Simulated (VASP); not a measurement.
Write the native input for VASP 6.6.1 that does the following.

```yaml
Task: single point
Functional: PBE
Potentials_or_basis: VASP PAW PBE potentials, release 64 (Pt, Ge_d)
Cutoff: 520 eV
k_mesh: 3 × 3 × 1
Occupations: gaussian, width 0.1 eV
Spin: no spin polarisation
Dipole_correction: no
Further_INCAR_settings: ALGO = Fast; EDIFF = 1e-06; NBANDS = 58
```

The structure of GePt lies in POSCAR:

```
GePt
1.0
    6.1147910000      0.0000000000      0.0000000000
    0.0114860000      5.7776630000      0.0000000000
    0.0000000000      0.0000000000     13.2748540000
Pt Ge
4 4
Direct
    0.1833365951      0.0180252812      0.0653037691
    0.7222361482      0.4968571203      0.2119922374
    0.2959964632      0.4978661788      0.0668464602
    0.8116788834      0.0134310360      0.2073706423
    0.5990724440      0.1841556006      0.0680645527
    0.0855912824      0.3120491797      0.2156173620
    0.9096580883      0.6880470529      0.0722913412
    0.4070456044      0.8372106507      0.2090804163
```

The cell was built by a generator and needn't be a form met in nature.

The input as run:

INCAR

```
SYSTEM = GePt
PREC = Accurate
ENCUT = 520
EDIFF = 1E-6
ISMEAR = 0
SIGMA = 0.1
LREAL = .False.
LASPH = .True.
NELM = 60
ALGO = Fast
ISIF = 2
LWAVE = .False.
LCHARG = .False.
GGA = PE
NBANDS = 58
```

KPOINTS

```
Automatic mesh
0
Gamma
  3 3 1
  0 0 0
```

Potentials or basis: VASP PAW PBE potentials, release 64 (Pt, Ge_d).

Launch:

```console
$ cat potpaw_PBE.64/Pt/POTCAR potpaw_PBE.64/Ge_d/POTCAR > POTCAR
$ mpirun -np 1 vasp_std > vasp.out
```

It gave:

* Largest force: 1.724 eV/Å
* Band gap on the k mesh: none (metal or under the smearing width)

Caveat: the k mesh is coarse (spacing up to 0.36 Å⁻¹), so the values aren't converged.

Run time: 3.2 min on 1 thread of Intel(R) Xeon(R) 6975P-C (Granite Rapids), with other jobs on the host, peak memory 0.54 GiB.
